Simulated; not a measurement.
**TeO₂ (fluorite structure)**

The computed numbers are results of PBE, scalar-relativistic (no spin polarisation) in a plane-wave PAW code at 420 eV, Γ-centred 10×10×10 mesh, 0.05 eV Gaussian smearing; PAW files: the program's generated set soft_2.

```
CELL_PARAMETERS angstrom
0.00000 2.69290 2.69290
2.69290 0.00000 2.69290
2.69290 2.69290 0.00000
ATOMIC_POSITIONS crystal
Te 0.00000 0.00000 0.00000
O 0.25000 0.25000 0.25000
O 0.75000 0.75000 0.75000
```

The start was a prototype's sites filled with these elements. The Crystallography Open Database lists the compound in space groups Pbca, P41212, so this is a trial structure.

The cell above was scaled in volume, its shape and atoms being fixed by the lattice's symmetry. Energies are counted from the cell above.

Cell and atoms are those of this level's equilibrium.

| V (Å³/atom) | ΔE (meV/atom) | P from the stress (GPa) |
| --- | --- | --- |
| 12.303 | 21.96 | 10.33 |
| 12.498 | 11.30 | 7.20 |
| 12.758 | 2.73 | 3.40 |
| 13.019 | 0.00 | 0.00 |
| 13.279 | 2.57 | -3.05 |
| 13.539 | 9.75 | -5.78 |
| 13.930 | 28.33 | -9.35 |
| 14.321 | 54.87 | -12.36 |

Q: Do the energies and the pressures agree? Compare −ΔE/ΔV between neighbouring points (1 meV/Å³ = 0.1602 GPa) with the mean of their pressures.

A: 
```tsv
interval (Å³/atom)	−ΔE/ΔV (GPa)	mean P (GPa)
12.30 to 12.50	8.7	8.8
12.50 to 12.76	5.3	5.3
12.76 to 13.02	1.7	1.7
13.02 to 13.28	-1.6	-1.5
13.28 to 13.54	-4.4	-4.4
13.54 to 13.93	-7.6	-7.6
13.93 to 14.32	-10.9	-10.9
```
They differ by 0.06 GPa at most.

Q: What do the two routes give for V0, B0 and B0′?

A: A third-order Birch–Murnaghan fit of the energies: V0 = 13.02 Å³/atom, B0 = 161 GPa, B0′ = 4.6. A polynomial of P in ln V, with B = −dP/d ln V at P = 0: V0 = 13.02 Å³/atom, B0 = 161 GPa, B0′ = 4.5.

B0·V0 = 161.0 GPa × 13.02 Å³ = 13.08 eV/atom sets the scale: near the minimum ΔE ≈ ½ B0 V0 x², with x = V/V0 − 1, and a pressure of 1.6 GPa squeezes the volume by about 1 %. At the ends of the curve: x = −5.5 % predicts 19.8 meV/atom and the run gives 22.0; x = +10.0 % predicts 65.4 meV/atom and the run gives 54.9. The lopsidedness is anharmonic: atoms resist being pushed together more than being pulled apart.

No spin–orbit coupling, a notable omission for heavy elements.

Run times: 8 of the runs behind this (PBE single point; inputs of 3 atoms) needed 1.1 to 14 s of wall time each (median 1.2 s), on 2 threads of Arm Neoverse V1. Launch command: `dft run input.yaml --threads 2 --pin off --max-ram 2662MiB --backend cpu --events-out ev --progress --plain --runs-dir out`. The hosts were shared, and the program was a development build.
